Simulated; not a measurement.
An input:

```yaml
crystal:
  lattice:
    - [2.7598270443, 0.0, 0.0]
    - [-1.3799135221, 2.3900803304, 0.0]
    - [0.0, 0.0, 4.4572270891]
  atoms:
    - { symbol: Re, position: [0.3333333333, 0.6666666667, 0.25] }
    - { symbol: Re, position: [0.6666666667, 0.3333333333, 0.75] }
hamiltonian:
  xc: r2scan
  pseudopotentials:
    kind: paw
    paw:
      Re: "pseudopotentials/Re.paw"
basis:
  ecutwfc: 500
  fft_grid_basis: typed
kpoints:
  mp_grid: { grid: [13, 13, 7], shift: [0, 0, 0] }
magnetization:
  spin_polarized: false
scf:
  occupations: { method: cold, width: 1.0 }
  lower_state_search: "off"
output:
  stress: true
```

and its output:

```
band count auto-derived: 21 (N_el = 30.0; filled up to band 15; 19 by the electrons, moments and atoms)
Engine: dft, aarch64-unknown-linux-gnu
Pseudopotentials: kind: paw
Pseudopotential: Re, paw, valence charge 15, recommended cutoff 500 eV (meta_gga) 
Functional definition: r2SCAN
  parameter k0 = 0.174
  parameter k1 = 0.065
  parameter a1 = 4.9479
  exchange = r2scan_x(k0 = k0, k1 = k1, a1 = a1)
  correlation = r2scan_c
Crystal: 2 atoms, lattice volume = 29.401 Å³
Basis set: ecut = 500 eV, 713 PW (Γ), exchange–correlation on 96×96×144 points (64 copies of the dense FFT grid, shifted against one another)
Bands: 21, of which v1, the nominal top of the filled ones, is band 15 counted from 1 (14 counted from 0)
Symmetry: 24 space group operations
Space group: P63/mmc (ITA 194), of the structure as read, at distance tolerance 3.1e-5 Å
k-points: 84 of 1183
Non-local potential: Re, projectors of the file, l = 0: 3, l = 1: 2, l = 2: 2, l = 3: 1
PAW form: soft (Blöchl's): semilocal exchange-correlation on the pseudo side does not see the compensation charge
PAW frozen core: Re, regenerated for the run's functional (the file was generated under x = pbe(κ = 0.804, μ = 0.2195149727645171), c = pbe(β = 0.06672455060314922))
PAW one-centre angular grid: Re, 590 points (default); XC on 160 Gauss nodes
Initial density: superposition of atomic densities (neutral atoms: chi_scale 0, normalization atom), corrected by the library's trained network
Initial wavefunctions: pseudopotential atomic-orbital guess
Functional: x = r2scan, c = r2scan; τ floored in thin density (d = 2e-4 eV/Å³)
SCF iter   1: F=—  HF=-21761.485668 eV  |F-HF|=—  |Δ(HF+E_count)|=         —  Δρ=9.37e-3  dr2=1.19e-2  dr2_τ=1.65e-1  ethr=1.77e-3  ⟨swp⟩=4.9  Hψ=7654  notcnv=0
SCF iter   2: F=—  HF=-21761.522090 eV  |F-HF|=—  |Δ(HF+E_count)|=   3.64e-2  S|Δr|=    0.00e0  Δρ=5.54e-3  dr2=3.62e-3  dr2_τ=5.29e-4  ethr=3.96e-5  ⟨swp⟩=2.0  Hψ=3048  notcnv=0
SCF iter   3: F=—  HF=-21761.525840 eV  |F-HF|=—  |Δ(HF+E_count)|=   3.75e-3  S|Δr|=    0.00e0  Δρ=5.85e-4  dr2=6.09e-5  dr2_τ=1.79e-5  ethr=1.21e-5  ⟨swp⟩=3.0  Hψ=3262  notcnv=0
SCF iter   4: F=—  HF=-21761.525876 eV  |F-HF|=—  |Δ(HF+E_count)|=   3.62e-5  S|Δr|=    0.00e0  Δρ=1.35e-4  dr2=1.29e-6  dr2_τ=8.94e-7  ethr=2.03e-7  ⟨swp⟩=2.0  Hψ=2760  notcnv=0
SCF iter   5: F=-21761.525878 eV  HF=-21761.525878 eV  |F-HF|=1.04e-8  |Δ(HF+E_count)|=   2.10e-6  S|Δr|=    0.00e0  Δρ=1.96e-5  dr2=7.55e-8  dr2_τ=2.18e-8  ethr=3.33e-10  ⟨swp⟩=5.0  Hψ=6665  notcnv=0
SCF 1 converged in 5 iterations: F = -21761.525878 eV  dr2 = 7.55e-8
SCF converged after 5 iterations
Stability not checked: this state was not tested for a lower state beside it, because cold or Methfessel-Paxton smearing, or corrected tetrahedra, fill the levels in a way that the test cannot read (fill_not_monotonic; see scf.lower_state_search)
Free energy (F): -21761.525878 eV
Harris-Foulkes:  -21761.525878 eV  (|F-HF|=1.04e-8)
Internal energy: -21761.713641 eV  (E = F + TS)
E sigma→0 (E₀):  -21761.588466 eV
Entropy (-TS):   0.187763 eV (93.882 meV/atom)
Fermi energy:    23.847730 eV
--- Per-component energies (eV) ---
  E_band       = -173.737839
  E_kinetic    = 1083.750511
  E_local      = -1515.971569  (includes V_loc(G=0)·N_el)
  E_nonlocal   = 98.700672
  E_hartree    = 544.904507
  E_xc         = -774.041025
  E_vxc        = -681.718078  (∫ρ·V_xc dr)
  E_paw        = -17378.342619  (= ΣΔE_a)
  E_vpaw       = -283.898674  (= ΣTr[D̂ρ^β])
  E_aug_tail   = -0.000068  (compensation charges beyond the density's cutoff)
  E_vtau       = 35.590706  (kinetic-family band-sum trace: ∫τ·v_τ [+ j·A + Jᵃ·Aᵃ] dr)
  E_ewald      = -3819.772309
  E_core_change = -0.941741  (= ΣΔE_core)
  E_smearing   = 0.187763  (= −TS)
  E_closure    = -0.000000  (closes the sum)
  Σ components = -21761.525878   (vs F -21761.525878, Δ=0.00e0)
--- Stress (GPa, compression-positive) ---
       -1.096997       0.000000       0.000000
        0.000000      -1.096997      -0.000000
        0.000000      -0.000000      -0.661007
  P = ⅓ Tr σ = -0.9517 GPa (-9.517 kbar)
```

Launched by

```sh
dft run input.yaml --threads 2 --pin off --max-ram 5120MiB --backend cpu --events-out ev --progress --plain --runs-dir out
```

On 2 threads of Arm Neoverse V1 (shared host) this took about 3.1 s of wall time and 6 s of CPU time, with 0.41 GiB at the peak.
